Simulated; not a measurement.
This run works on a proposed trial structure, not on a known crystal.

Input and command of a plane-wave DFT calculation:

```yaml
crystal:
  lattice:
    - [2.722784837, -4.5199263939, 0.0]
    - [2.722784837, 4.5199263939, 0.0]
    - [-2.1015317754, 0.0, 4.9978651855]
  atoms:
    - { symbol: Li, position: [0.2593083473, 0.7406916527, 0.75] }
    - { symbol: Li, position: [0.7406916527, 0.2593083473, 0.25] }
    - { symbol: Li, position: [0.4250233045, 0.5749766955, 0.25] }
    - { symbol: Li, position: [0.5749766955, 0.4250233045, 0.75] }
    - { symbol: Hf, position: [0.0907421048, 0.9092578952, 0.25] }
    - { symbol: Hf, position: [0.9092578952, 0.0907421048, 0.75] }
    - { symbol: O, position: [0.6964058041, 0.8468156629, 0.9839883165] }
    - { symbol: O, position: [0.1531843371, 0.3035941959, 0.5160116835] }
    - { symbol: O, position: [0.8468156629, 0.6964058041, 0.4839883165] }
    - { symbol: O, position: [0.3035941959, 0.1531843371, 0.0160116835] }
    - { symbol: O, position: [0.5, 0.0, 0.5] }
    - { symbol: O, position: [0.0, 0.5, 0.0] }
basis:
  ecutwfc: 420
kpoints:
  mp_grid: { grid: [6, 6, 6] }
hamiltonian:
  xc: pbe
scf:
  occupations: { method: gaussian, width: 0.02 }
output:
  forces: true
  stress: true
  eigenvalues: true
relax:
  adjacent_minimum: "off"
  f_tol: 0.01
  max_steps: 80
  cell: { stress_tol: 0.05 }
```

```bash
dft run input.yaml --threads 1 --pin off --max-ram 2560MiB --backend cpu --events-out ev --progress --plain --runs-dir out
```

Processor: Intel(R) Xeon(R) Platinum 8259CL CPU @ 2.50GHz (Skylake/Cascade Lake), 1 thread, on a host shared with other jobs.

Q: Estimate time, memory and problem size.

A: About 4.8 min, peak memory 0.73 GiB. It solves 62 bands at 68 k points (after reduction by symmetry) with about 2397 plane waves (on the last cell), in 53 SCF iterations over 9 ionic steps.
